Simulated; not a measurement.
**⁹¹Zr NMR of the central transition in Zr3N4 under strain**

Cell: a structure deposited in the COD, relaxed with PBE at fixed cell and then changed (z stretched by 1 %, ions relaxed).

```xyz
14
Lattice="-3.3700 3.3700 3.4037 3.3700 -3.3700 3.4037 3.3700 3.3700 -3.4037" Properties=species:S:1:pos:R:3 pbc="T T T"
Zr    2.5357    0.0000    1.7019
Zr    1.6850    2.5193    0.0000
Zr    0.8343    0.0000    5.1056
Zr    5.0550    0.8507    0.0000
Zr    0.0000    1.6850    2.5528
Zr    0.0000    5.0550    0.8509
N     0.4629    0.4590    0.4635
N    -1.2260    1.2221    4.6421
N    -0.4629    2.9110    0.4635
N     4.5960   -1.2221    1.2384
N     0.4629   -0.4590    2.9402
N     2.1440    2.1479    2.1653
N     2.9071    0.4590   -0.4635
N     1.2260    4.5921   -1.2384
```

Sites (sets of like atoms) are named by element and the number of their first atom in this list.

Level of theory: DFT, PBE, plane waves and PAW, scalar-relativistic, 420 eV cutoff, Γ-centred 6×6×6 k-points, Fermi–Dirac smearing 0.02 eV.

⁹¹Zr has I = 5/2 and Q = -176.0 mb (Pyykkö 2018); at 35.2 T its Larmor frequency is ν₀ = 139.9 MHz. Only the quadrupole interaction is simulated: positions count from each site's isotropic chemical shift, and shift anisotropy, dipolar and J coupling are left out.

(1) Simulate the second-order pattern (static powder, Gaussian broadening 20 kHz) of site Zr1 (8 N at 2.23–2.46 Å).

## Answers

(1) The calculation gives C_Q = -41.2 MHz and η = 0.16, so ν_Q = 6.18 MHz and the centre of gravity lies at -524 ppm (-73.4 kHz).

```csv
offset (kHz),height
-308.5,0
-292.8,7
-277.1,39
-261.4,59
-245.7,66
-230.0,75
-214.3,93
-198.6,100
-182.9,79
-167.2,67
-151.5,60
-135.8,56
-120.1,53
-104.4,51
-88.7,50
-73.0,49
-57.3,48
-41.5,47
-25.8,47
-10.1,47
5.6,41
21.3,38
37.0,40
52.7,43
68.4,47
84.1,54
99.8,67
115.5,92
131.2,85
146.9,45
162.6,7
178.3,0
```

Without spin–orbit coupling (the program notes it for Zr) the gradients can shift by some per cent, and by up to a factor of two, as the program warns.

Time and hardware: the run behind this (14 atoms in its input) needed 33 s of wall time on 4 threads of Intel Xeon Platinum 8259CL (Skylake/Cascade Lake), with a peak memory of 0.86 GiB. Launch command: `dft run input.yaml --threads 4 --pin off --max-ram 8192MiB --backend cpu --events-out ev --progress --plain --runs-dir out`. The host was shared, and the program was a development build.
